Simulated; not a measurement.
## H4NCl, single run

Input:

```yaml
crystal:
  lattice:
    - [3.954143, 0.0, 0.0]
    - [0.0, 3.954143, 0.0]
    - [0.0, 0.0, 3.954143]
  atoms:
    - { symbol: "N", position: [0.0, 0.0, 0.0] }
    - { symbol: Cl, position: [0.5, 0.5, 0.5] }
    - { symbol: H, position: [0.148, 0.148, 0.148] }
    - { symbol: H, position: [0.148, 0.852, 0.852] }
    - { symbol: H, position: [0.852, 0.852, 0.148] }
    - { symbol: H, position: [0.852, 0.148, 0.852] }
  symmetry: { tolerance: 0.0003 }
kpoints:
  mp_grid: { grid: [5, 5, 5], shift: [0, 0, 0] }
magnetization:
  spin_polarized: false
scf:
  occupations: { method: fermi_dirac }
  max_iter: 50
hamiltonian:
  pseudopotentials: { kind: paw }
  xc: pbe
basis:
  ecutwfc: 420
output:
  forces: true
  stress: true
  eigenvalues: true
total_charge: 10
```

The command:

```bash
dft run input.yaml --threads 1 --pin off --max-ram 2560MiB --backend cpu --events-out ev --progress --plain --runs-dir out
```

Origin of the cell: a known structure type with other elements, at an estimated volume, so it need not be a known compound.

The smearing width isn't typed, so it takes its default of 0.1 eV.

Output (shortened):

```
Pseudopotentials: kind: paw
Pseudopotential: N, paw, valence charge 5, recommended cutoff 420 eV (normal), N.paw
Pseudopotential: Cl, paw, valence charge 7, recommended cutoff 420 eV (normal), Cl.paw
Pseudopotential: H, paw, valence charge 1, recommended cutoff 420 eV (normal), H.paw
Functional definition: PBE
  exchange = pbe_x(kappa = kappa, mu = beta*pi^2/3)
  correlation = pbe_c(beta = beta)
Crystal: 6 atoms, lattice volume = 61.824 Å³
Basis set: ecut = 420 eV, 1213 PW (Γ), exchange–correlation on 54×54×54 points (8 copies of the dense FFT grid, shifted against one another)
Bands: 9, of which v1, the nominal top of the filled ones, is band 3 counted from 1 (2 counted from 0)
Symmetry: 24 space group operations
Space group: P-43m (ITA 215), of the structure as read, at distance tolerance 1.2e-3 Å
[… 7 lines left out …]
Initial density: superposition of atomic densities (neutral atoms scaled as one to the charged cell's electrons: chi_scale 0, normalization atom), corrected by the library's trained network
Functional: x = pbe(κ = 0.804, μ = 0.219515), c = pbe(β = 0.066725)
SCF iter   1: F=—  HF=-1485.603979 eV  Δρ=3.91e-1  dr2=1.33e2  defer=10
SCF iter   2: F=—  HF=-1489.230082 eV  Δρ=4.43e-1  dr2=2.28e2  defer=10
SCF iter   3: F=—  HF=-1459.807238 eV  Δρ=4.14e-2  dr2=1.14e0  defer=10
SCF iter   4: F=—  HF=-1460.194109 eV  Δρ=1.94e-2  dr2=2.03e-1  defer=3
[… 5 lines left out …]
SCF iter  10: F=—  HF=-1460.273443 eV  Δρ=1.15e-3  dr2=1.78e-3  defer=1
SCF iter  11: F=—  HF=-1460.272334 eV  Δρ=7.30e-5  dr2=4.06e-6  defer=1
SCF iter  12: F=—  HF=-1460.272207 eV  Δρ=2.82e-5  dr2=8.40e-7
SCF iter  13: F=-1460.272207 eV  HF=-1460.272207 eV  Δρ=4.47e-6  dr2=2.69e-8
SCF 1 converged in 13 iterations: F = -1460.272207 eV  dr2 = 2.69e-8
SCF converged after 13 iterations
Free energy (F): -1460.272207 eV
Harris-Foulkes:  -1460.272207 eV  (|F-HF|=2.38e-8)
Internal energy: -1459.892970 eV  (E = F + TS)
E sigma→0 (E₀):  -1460.082588 eV
Entropy (-TS):   -0.379237 eV (-63.206 meV/atom)
[… 19 lines left out …]
  atom   2  Cl    -0.000000    -0.000000     0.000000
  atom   3  H     11.977489    11.977489    11.977489
  atom   4  H     11.977489   -11.977489   -11.977489
  atom   5  H    -11.977489   -11.977489    11.977489
  atom   6  H    -11.977489    11.977489   -11.977489
  max |Σ_I F_I| component: 1.78e-15 eV/Å
--- Stress (GPa, compression-positive) ---
      -10.857377      -0.000000       0.000000
       -0.000000     -10.857377      -0.000000
        0.000000      -0.000000     -10.857377
  P = ⅓ Tr σ = -10.8574 GPa (-108.574 kbar)
```

Problem. Why shouldn't this run be trusted?

Solution. It holds a charge that the system can't hold: `total_charge` typed as 10. The calculation finished and met its thresholds. Its numbers aren't properties of the system.

The run took 1.3 s of wall time on 1 CPU thread(s) of a shared host, from the program's own first density.
